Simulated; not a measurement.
These are results of an electronic-structure code, DFT PBE, scalar-relativistic, plane waves, PAW, not measurements. Settings: cutoff 420 eV, Γ-centred meshes spaced at most about 0.3 Å⁻¹, and about 0.25 Å⁻¹ or finer for metals (2π included), Gaussian smearing. Collinear spin in cells that started with moments and kept them past the coarse steps, no spin elsewhere.

Each of these unrelaxed guesses is relaxed in cell and atoms within its symmetry. A guess keeps its type if space group and coordination stay and the shape of the cell changes little (axis ratios within about 15 %, angles within 6°); the volume may change.

1. Ag3O

```cif
data_structure
_symmetry_space_group_name_H-M 'Im-3m'
_symmetry_Int_Tables_number 229
_cell_length_a 5.5297
_cell_length_b 5.5297
_cell_length_c 5.5297
_cell_angle_alpha 90.000
_cell_angle_beta 90.000
_cell_angle_gamma 90.000
_cell_volume 169.09
loop_
_atom_site_label
_atom_site_type_symbol
_atom_site_symmetry_multiplicity
_atom_site_Wyckoff_symbol
_atom_site_fract_x
_atom_site_fract_y
_atom_site_fract_z
_atom_site_occupancy
Ag1 Ag 6 b 0.50000 0.00000 0.00000 1
O1 O 2 a 0.00000 0.00000 0.00000 1
```

2. Sb2O5

```cif
data_structure
_symmetry_space_group_name_H-M 'P-62m'
_symmetry_Int_Tables_number 189
_cell_length_a 6.6178
_cell_length_b 6.6178
_cell_length_c 3.9825
_cell_angle_alpha 90.000
_cell_angle_beta 90.000
_cell_angle_gamma 120.000
_cell_volume 151.05
loop_
_atom_site_label
_atom_site_type_symbol
_atom_site_symmetry_multiplicity
_atom_site_Wyckoff_symbol
_atom_site_fract_x
_atom_site_fract_y
_atom_site_fract_z
_atom_site_occupancy
Sb1 Sb 2 d 0.33333 0.66667 0.50000 1
O1 O 2 c 0.33333 0.66667 0.00000 1
O2 O 3 g 0.00000 0.44711 0.50000 1
```

3. TaBr4 (collinear spin from parallel moments)

```cif
data_structure
_symmetry_space_group_name_H-M 'C2/m'
_symmetry_Int_Tables_number 12
_cell_length_a 7.1715
_cell_length_b 7.1070
_cell_length_c 7.1186
_cell_angle_alpha 90.000
_cell_angle_beta 118.877
_cell_angle_gamma 90.000
_cell_volume 317.71
loop_
_atom_site_label
_atom_site_type_symbol
_atom_site_symmetry_multiplicity
_atom_site_Wyckoff_symbol
_atom_site_fract_x
_atom_site_fract_y
_atom_site_fract_z
_atom_site_occupancy
Ta1 Ta 2 a 0.00000 0.00000 0.00000 1
Br1 Br 4 i 0.90511 0.50000 0.76928 1
Br2 Br 4 h 0.00000 0.76780 0.50000 1
```

Question: Which keep their type?

Answer: Guesses 1 and 2 keep their type.

```
guess  kept  start group  end group  V start (Å³/atom)  V end  b/a and c/a, end over start  nearest neighbours start  nearest neighbours end
    1   yes        Im-3m      Im-3m               21.1   17.8                   1.00, 1.00                 Ag 6, O 6               Ag 6, O 6
    2   yes        P-62m      P-62m               21.6   18.3                   1.00, 1.04                 O 2, Sb 5               O 2, Sb 5
    3    no         C2/m       C2/m               31.8   36.6                   1.20, 0.38               Br 5, Ta 16            Br 1/2, Ta 6
```

Neighbours count within 15 % of an atom's shortest distance; end groups are read at 0.02 Å (0.05 Å in metals).

No dispersion correction is applied, so the spacing and binding between layers, chains or molecules are poorly described (TaBr4 C2/m). These runs have no spin–orbit coupling, which can matter for Sb and Ta. In Ag3O Im-3m an odd number of electrons in the primitive cell allows no gap without spin; a larger cell or a magnetic state could open one. Cells relaxed within their symmetry can be saddle points.

In counts of neighbours, a slash parts the counts of unlike sites.

Time and hardware: 3 of the runs behind this (PBE cell relaxation; inputs of 4 to 7 atoms) took 28 s to 16 min of wall time each, on one thread of Arm Neoverse V1 or Arm Neoverse V2. Launch command: `dft run input.yaml --threads 1 --pin off --max-ram 2560MiB --backend cpu --events-out ev --progress --plain --runs-dir out`. The hosts were shared, and the program was a development build.
